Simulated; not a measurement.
# What a trial cell of NbH relaxes into

Method: DFT r2SCAN, scalar-relativistic, plane waves, PAW.

The start puts NbH on the caesium chloride structure type (Pm-3m, No. 221), with Nb in place of Cs, H in place of Cl, at a guessed volume.

Input of the last, converged step (default PAW datasets):

```yaml
crystal:
  lattice:
    - [2.7495926536, 0.0, 0.0]
    - [0.0, 2.7495926536, 0.0]
    - [0.0, 0.0, 2.7495926536]
  atoms:
    - { symbol: Nb, position: [0.0, 0.0, 0.0] }
    - { symbol: H, position: [0.5, 0.5, 0.5] }
basis:
  ecutwfc: 500
kpoints:
  mp_grid: { grid: [20, 20, 20] }
hamiltonian:
  xc: r2scan
scf:
  occupations: { method: gaussian, width: 0.1 }
output:
  forces: true
  stress: true
  eigenvalues: true
relax:
  adjacent_minimum: "off"
  f_tol: 0.01
  max_steps: 80
  cell: { stress_tol: 0.05 }
```

Launched as:

```bash
dft run input.yaml --threads 1 --pin off --max-ram 2560MiB --backend cpu --events-out ev --progress --plain --runs-dir out
```

It took 36 s on 1 thread of Arm Neoverse V2 (shared host), peak memory 0.44 GiB.

The program printed at the end:

```
SCF converged after 4 iterations
Free energy (F): -4578.663950 eV
Harris-Foulkes:  -4578.663950 eV  (|F-HF|=6.37e-12)
Internal energy: -4578.658556 eV  (E = F + TS)
E sigma→0 (E₀):  -4578.661253 eV
Entropy (-TS):   -0.005394 eV (-2.697 meV/atom)
Fermi energy:    16.869679 eV
--- Per-component energies (eV) ---
  E_band       = -94.131299
  E_kinetic    = 408.329803
  E_local      = -767.692605  (includes V_loc(G=0)·N_el)
  E_nonlocal   = 122.546961
  E_hartree    = 243.090084
  E_xc         = -178.708698
  E_vxc        = -249.454891  (∫ρ·V_xc dr)
  E_paw        = -3091.271472  (= ΣΔE_a)
  E_vpaw       = -109.551917  (= ΣTr[D̂ρ^β])
  E_aug_tail   = -0.000365  (compensation charges beyond the density's cutoff)
  E_vtau       = 15.511556  (kinetic-family band-sum trace: ∫τ·v_τ [+ j·A + Jᵃ·Aᵃ] dr)
  E_ewald      = -1314.759834
  E_core_change = -0.192431  (= ΣΔE_core)
  E_smearing   = -0.005394  (= −TS)
  E_closure    =  0.000000  (closes the sum)
  Σ components = -4578.663950   (vs F -4578.663950, Δ=0.00e0)
--- Forces (eV/Å), atoms counted from 1 ---
  atom   1  Nb     0.00000000     0.00000000     0.00000000
  atom   2  H      0.00000000     0.00000000     0.00000000
  max |Σ_I F_I| component: 2.38e-31 eV/Å
--- Stress (GPa, compression-positive) ---
       -0.014566       0.000000       0.000000
        0.000000      -0.014566       0.000000
        0.000000       0.000000      -0.014566
  P = ⅓ Tr σ = -0.0146 GPa (-0.146 kbar)
--- Relaxed structure (3 steps of the walk, 2 accepted, 1 SCFs on fresh bases) ---
  F+E_penalty+E_count = -4578.66395011 eV   max|allowed force component| = 1.602e-31 eV/Å   (the final SCF, on the basis selected at the relaxed cell)
  cell:  # Å, volume = 20.9230 Å³
    - [2.755549, 0.0, 0.000000]
    - [0.0, 2.755549, 0.0]
    - [0.000000, 0.0, 2.755549]
  atoms:
    - { symbol: Nb, position: [0.000000, 0.000000, 0.000000] }
    - { symbol: H, position: [0.5, 0.5, 0.5] }
```

Absolute energies hang on the potentials; compare differences alone.

The result has space group Pm-3m (No. 221). Around Nb lie 8 H at 2.39 Å and 6 Nb at 2.76 Å; around H lie 8 Nb at 2.39 Å and 6 H at 2.76 Å.

Against the elements it lies at 0.46 eV/atom. Formation energies are uncorrected and refer to the elements' standard structures at the same level (H₂ as a molecule).

For metals, differences of a few meV/atom aren't resolved.

A later test with randomly moved atoms lowered the energy by 650 meV/atom on a coarse mesh, so it isn't stable against such moves and is likely a saddle point held by symmetry.